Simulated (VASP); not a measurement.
# Sr (R-3m) in VASP: a series of runs

The runs below take Sr through single point, with r2SCAN.

Everything below comes from runs of VASP 6.6.1. Logs are shortened: lines on timing, memory, paths and dates and some standing lists are left out, and cuts for length are marked.

**1. Starting point**

The structure is trigonal, space group R-3m (No. 166). The conventional cell has a = 4.615 Å, b = 4.615 Å, c = 8.940 Å, α = 90.00°, β = 90.00°, γ = 120.00°. Sr (site symmetry -3m) is surrounded by 6 Sr at 4.00 Å.

The cell was built by a generator and needn't be a form met in nature.

**2. Single point, r2SCAN**

Input file POSCAR:

```
Sr
1.0
    2.3076229126      1.3323067098      2.9799007110
   -2.3076229126      1.3323067098      2.9799007110
    0.0000000000     -2.6646134195      2.9799007110
Sr
1
Direct
    0.0000000000      0.0000000000      0.0000000000
```

Input file INCAR.step1:

```
PREC = Accurate
ENCUT = 520
ISMEAR = 0
SIGMA = 0.1
LREAL = False
LASPH = True
NELM = 100
NBANDS = 11
GGA = PE
ALGO = Normal
EDIFF = 1E-4
LWAVE = True
LCHARG = False
```

Input file INCAR.step2:

```
PREC = Accurate
ENCUT = 520
EDIFF = 1E-6
ISMEAR = 0
SIGMA = 0.1
LREAL = False
LASPH = True
NELM = 100
ALGO = Normal
ISIF = 2
LWAVE = False
LCHARG = True
METAGGA = R2SCAN
LMIXTAU = True
LELF = True
LVHAR = True
NBANDS = 11
ISTART = 1
```

Input file KPOINTS:

```
regular mesh
0
Gamma
  6 6 6
```

Potentials or basis: VASP PAW PBE potentials, release 64 (Sr_sv).

The run is started by

```sh
> cat potpaw_PBE.64/Sr_sv/POTCAR > POTCAR
> cp INCAR.step1 INCAR
> mpirun -np 1 vasp_std > vasp.out
> cp INCAR.step2 INCAR
> mpirun -np 1 vasp_std > vasp.out
```

OUTCAR:

```text
PREC = Accurate
   ENCUT = 520
   EDIFF = 1E-6
   ISMEAR = 0
   LREAL = False
   LASPH = True
   NELM = 100
   ISIF = 2
   METAGGA = R2SCAN
   ISTART = 1

 ion  position               nearest neighbor table
   1  0.000  0.000  0.000-

  LATTYP: Found a trigonal (rhomboedric) cell.
 ALAT       =     3.9974958315
 COS(alpha) =     0.3335253405

  Lattice vectors:

 A1 = (   2.3076229126,   1.3323067098,   2.9799007110)
 A2 = (  -2.3076229126,   1.3323067098,   2.9799007110)
 A3 = (   0.0000000000,  -2.6646134195,   2.9799007110)

Analysis of symmetry for initial positions (statically):
=====================================================================
 Subroutine PRICEL returns:
 Original cell was already a primitive cell.

 Routine SETGRP: Setting up the symmetry group for a
 trigonal (rhombohedral) supercell.

 Subroutine GETGRP returns: Found 12 space group operations
 (whereof 12 operations were pure point group operations)
 out of a pool of 12 trial point group operations.

The static configuration has the point symmetry D_3d.

Analysis of symmetry for dynamics (positions and initial velocities):
=====================================================================
 Subroutine PRICEL returns:
 Original cell was already a primitive cell.

 Routine SETGRP: Setting up the symmetry group for a
 trigonal (rhombohedral) supercell.

 Subroutine GETGRP returns: Found 12 space group operations
 (whereof 12 operations were pure point group operations)
 out of a pool of 12 trial point group operations.

The dynamic configuration has the point symmetry D_3d.

 Subroutine INISYM returns: Found 12 space group operations
 (whereof 12 operations are pure point group operations),
 and found     1 'primitive' translations

----------------------------------------------------------------------------------------

                                     Primitive cell

  volume of cell :      54.9695

  direct lattice vectors                    reciprocal lattice vectors
     2.307622913  1.332306710  2.979900711     0.216673182  0.125096320  0.111860550
    -2.307622913  1.332306710  2.979900711    -0.216673182  0.125096320  0.111860550
     0.000000000 -2.664613420  2.979900711     0.000000000 -0.250192640  0.111860550

  length of vectors
     3.997495832  3.997495832  3.997495831     0.274060468  0.274060468  0.274060468

  position of ions in fractional coordinates (direct lattice)
     0.000000000  0.000000000  0.000000000

[... 77 lines left out ...]
   EDIFFG = 0.1E-04   stopping-criterion for IOM
   NSW    =      0    number of steps for IOM
   IBRION =     -1    ionic relax: 0-MD 1-quasi-New 2-CG
   NFREE  =      0    steps in history (QN), initial steepest desc. (CG)
   ISIF   =      2    stress and relaxation
   ISYM   =      2    0-nonsym 1-usesym 2-fastsym
   POTIM  = 0.5000    time-step for ionic-motion
   TEBEG  =    0.0;   TEEND  =   0.0 temperature during run
   PSTRESS=    0.0 pullay stress
   NELECT =      10.0000    total number of electrons
   NUPDOWN=      -1.0000    fix difference up-down
   EMIN   =  10.00;   EMAX   =-10.00  energy-range for DOS
   EFERMI =   0.00;   METHOD = LEGACY
   ISMEAR =     0;   SIGMA  =   0.10  broadening in eV -4-tet -1-fermi 0-gaus
   EFERMI_NEDOS =   21; number of points for ismear=-14 and -15
   IALGO  =     38    algorithm
   IMIX   =      4    mixing-type and parameters
     AMIX     =   0.40;   BMIX     =  1.00
     AMIX_MAG =   1.60;   BMIX_MAG =  1.00
  volume/ion in A,a.u.               =      54.97       370.95
  Fermi-wavevector in a.u.,A,eV,Ry     =   0.927614  1.752937 11.707383  0.860468
  Thomas-Fermi vector in A             =   2.053703
   LORBIT       =      0    0 simple, 1 ext, 2 COOP (PROOUT), +10 PAW based schemes
   METAGGA = R2SCAN    functional components
   LHFCALC =     F    Hartree Fock is set to
   AEXX    =    0.0000 exact exchange contribution
   IVDW    =     0    specifies the selected vdW correction
   LEPSILON=     F    determine dielectric tensor
   LRPA    =     F    only Hartree local field effects (RPA)
 non-spin polarized calculation
 Gauss-broadening in eV      SIGMA  =   0.10
  energy-cutoff  :      520.00
  volume of cell :       54.97
 maximum number of plane-waves:      1523
 NGX is ok and might be reduce to    30
   NGX = 15   NGY = 15   NGZ = 15

 number of electron      10.0000000 magnetization

 Free energy of the ion-electron system (eV)
  ---------------------------------------------------
  ext. energy  EPLUGINS =         0.00000000
  ---------------------------------------------------
  free energy    TOTEN  =       -14.99205608 eV

  energy without entropy =      -14.98475008  energy(sigma->0) =      -14.98840308

 E-fermi :   1.4720     XC(G=0):  -7.7774

 val. band max:        1.4467072960   @ k =   0.5000   0.1667  -0.0000
 cond. band min:       1.6503608863   @ k =  -0.3333   0.3333   0.3333
 fundamental gap:      0.2036535904
 Fermi energy:         1.4719806495

 k-point     1 :       0.0000    0.0000    0.0000
  band No.  band energies     occupation
      1     -36.5263      2.00000
      2     -17.7882      2.00000
      3     -17.7654      2.00000
      4     -17.7654      2.00000
      5      -2.1904      2.00000
      6       3.4332      0.00000
      7       3.4332      0.00000
      8       5.6021      0.00000
      9       6.1246      0.00000
     10       6.1246      0.00000
     11       8.9024      0.00000
[... 309 lines left out ...]
 k-point    24 :      -0.3333    0.5000    0.1667
  band No.  band energies     occupation
      1     -36.4997      2.00000
      2     -18.0104      2.00000
      3     -17.8727      2.00000
      4     -17.8201      2.00000
      5       1.4206      1.53243
      6       2.1041      0.00000
      7       2.7792      0.00000
      8       4.4484      0.00000
      9       6.5471      0.00000
     10       7.1158      0.00000
     11       7.8616      0.00000

 [... further k-points ...]
[... 5 lines left out ...]
  --------------------------------------------------------------------------------------
  -------------------------------------------------------------------------------------
  Total       -0.2452390     -0.2452390      0.9293363     -0.0000000      0.0000000      0.0000000
  in kB       -7.1478929     -7.1478929     27.0870295     -0.0000000      0.0000000      0.0000000
  external PRESSURE =       4.2637479 kB  Pullay stress =       0.0000000 kB

 VOLUME and BASIS-vectors are now :
 -----------------------------------------------------------------------------
  energy-cutoff  :      520.00
  volume of cell :       54.97
      direct lattice vectors                 reciprocal lattice vectors
     2.307622913  1.332306710  2.979900711     0.216673182  0.125096320  0.111860550
    -2.307622913  1.332306710  2.979900711    -0.216673182  0.125096320  0.111860550
     0.000000000 -2.664613420  2.979900711     0.000000000 -0.250192640  0.111860550

 POSITION                                       TOTAL-FORCE (eV/Angst)
 -----------------------------------------------------------------------------------
      0.00000      0.00000      0.00000         0.000000     -0.000000      0.000000
 -----------------------------------------------------------------------------------
    total drift:                               -0.000000      0.000000     -0.000000

  FREE ENERGIE OF THE ION-ELECTRON SYSTEM (eV)
  ---------------------------------------------------
  free  energy   TOTEN  =       -14.9920560757 eV

  energy  without entropy=      -14.9847500812  energy(sigma->0) =      -14.98840308
```

OSZICAR.step1:

```text
N       E                     dE             d eps       ncg     rms          rms(c)
DAV:   1     0.354320357213E+02    0.35432E+02   -0.47610E+03   704   0.781E+02
DAV:   2     0.108451050404E+00   -0.35324E+02   -0.34679E+02   808   0.152E+02
DAV:   3    -0.144912261321E+01   -0.15576E+01   -0.15425E+01  1035   0.238E+01
DAV:   4    -0.152711795021E+01   -0.77995E-01   -0.77558E-01   909   0.494E+00
DAV:   5    -0.152912138037E+01   -0.20034E-02   -0.20033E-02  1013   0.625E-01    0.116E+01
DAV:   6    -0.152944735036E+01   -0.32597E-03   -0.65897E-03   826   0.916E-01    0.656E+00
DAV:   7    -0.152944020223E+01    0.71481E-05   -0.12631E-02   878   0.121E+00    0.272E-01
DAV:   8    -0.152944930530E+01   -0.91031E-05   -0.10834E-03  1013   0.193E-01    0.610E-02
DAV:   9    -0.152947677976E+01   -0.27474E-04   -0.31986E-05   480   0.386E-02
   1 F= -.15294768E+01 E0= -.15262746E+01  d E =-.640427E-02
```

It took 27 s on 1 thread of Intel Xeon 6975P-C (Granite Rapids), shared host; peak memory 0.17 GiB.

Results:

```
Free energy            : -14.9921 eV
Pressure               : 0.4 GPa
Band gap on the k mesh : none (metal or under the smearing width)
```

Caveat: the PAW data sets were made with another functional, which shifts forces and pressure a little.

**3. Single point, r2SCAN**

This run uses another cell than the first one, of 59.82 Å³/atom, 1.088 times its volume.

Input file POSCAR:

```
Sr
1.0
    3.9109942844      0.0000000000      0.0000000000
    0.0000000000      3.9109942844      0.0000000000
    0.0000000000      0.0000000000      3.9109942844
Sr
1
Direct
    0.0000000000      0.0000000000      0.0000000000
```

Input file INCAR.step1:

```
  PREC = Accurate
  ENCUT = 520
  ISMEAR = 0
  SIGMA = 0.1
  LREAL = False
  LASPH = True
  NELM = 100
  NBANDS = 11
  GGA = PE
  ALGO = Normal
  EDIFF = 1E-4
  LWAVE = True
  LCHARG = False
```

Input file INCAR.step2:

```
  PREC = Accurate
  ENCUT = 520
  EDIFF = 1E-7
  ISMEAR = 0
  SIGMA = 0.1
  LREAL = False
  LASPH = True
  NELM = 100
  ALGO = Normal
  ISIF = 2
  LWAVE = False
  LCHARG = False
  METAGGA = R2SCAN
  LMIXTAU = True
  NBANDS = 11
  ISTART = 1
```

KPOINTS is that of step 2.

Potentials or basis: VASP PAW PBE potentials, release 64 (Sr_sv).

The run is started by

```sh
> cat potpaw_PBE.64/Sr_sv/POTCAR > POTCAR
> cp INCAR.step1 INCAR
> mpirun -np 1 vasp_std > vasp.out
> cp INCAR.step2 INCAR
> mpirun -np 1 vasp_std > vasp.out
```

Run time: 22 s. Hardware: 1 thread of Intel Xeon 6975P-C (Granite Rapids), shared host; peak memory 0.17 GiB.

It converged, with:

| Quantity | Value |
| --- | --- |
| Free energy | -14.7245 eV |
| Pressure | -0.3 GPa |
| Band gap on the k mesh | none (metal or under the smearing width) |

Levels at points of the mesh, in eV from the Fermi level:
| k point | band 3 | band 4 | band 5 | band 6 | band 7 | band 8 |
| --- | --- | --- | --- | --- | --- | --- |
| (0.00, 0.00, 0.00) | -19.46 | -19.46 | -3.33 | 1.14 | 1.14 | 5.31 |
| (0.50, 0.00, 0.00) | -19.44 | -19.44 | -0.95 | -0.19 | 1.75 | 3.49 |
| (0.50, 0.50, 0.00) | -19.67 | -19.42 | -0.26 | 1.16 | 2.42 | 2.42 |
| (0.50, 0.50, 0.50) | -19.64 | -19.64 | 0.84 | 0.84 | 0.84 | 4.84 |

Caveat: the PAW data sets were made with another functional, which shifts forces and pressure a little.
